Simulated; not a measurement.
Computed with an electronic-structure code, DFT PBE, scalar-relativistic, plane waves, PAW. All cells share a 420 eV cutoff and Γ-centred k meshes spaced at most about 0.3 Å⁻¹ (about 0.25 or finer for metals, 2π included). No spin polarisation.

All energies are static (0 K, no zero-point motion).

Two forms of BaGeP4 were relaxed alike.

A. Space group Cmmm (No. 65), orthorhombic, a = 6.579 Å, b = 10.273 Å, c = 3.624 Å. Ba is surrounded by 2 P at 3.17 Å, 8 P at 3.55 Å, 2 Ba at 3.62 Å, 4 Ge at 3.76 Å and 4 P at 3.83 Å; Ge has 4 P at 2.67 Å and 4 P at 3.05 Å; around P on a site of symmetry m2m lie 4 P at 2.52 Å, 2 Ge at 2.67 Å and 1 Ba at 3.17 Å; around P on a site of symmetry 2/m lie 4 P at 2.52 Å, 2 Ge at 3.05 Å, 2 P at 3.29 Å and 4 Ba at 3.55 Å.

B. Space group F-43m (No. 216), cubic, a = 8.052 Å. Ba has 12 P at 3.41 Å and 4 Ge at 3.49 Å; Ge has 12 P at 3.30 Å and 4 Ba at 3.49 Å; P has 3 P at 2.31 Å, 3 Ge at 3.30 Å, 3 P at 3.38 Å and 3 Ba at 3.41 Å.

Question: Which would you expect to be lower, and how large is the difference?

Answer: A is lower, by 98 meV/atom. A has space group Cmmm (No. 65), 20.4 Å³/atom and no gap on its mesh; B has space group F-43m (No. 216), 21.7 Å³/atom and no gap. Counting Ge or P atoms around Ba (for each partner element, those within 1.25 times its shortest distance or 1.15 times the sum of covalent radii, where it is the nearest in units of that sum or under 1.3), A has Ba 18 and B has Ba 16. B holds P–P units of three or more atoms (shortest 2.31 Å); in A the shortest P–P distance is 2.52 Å, near bonding range too. The denser one is the lower, and pressure would at first widen the difference. Both come from invented guesses.

Cells relaxed within their symmetry can be saddle points.
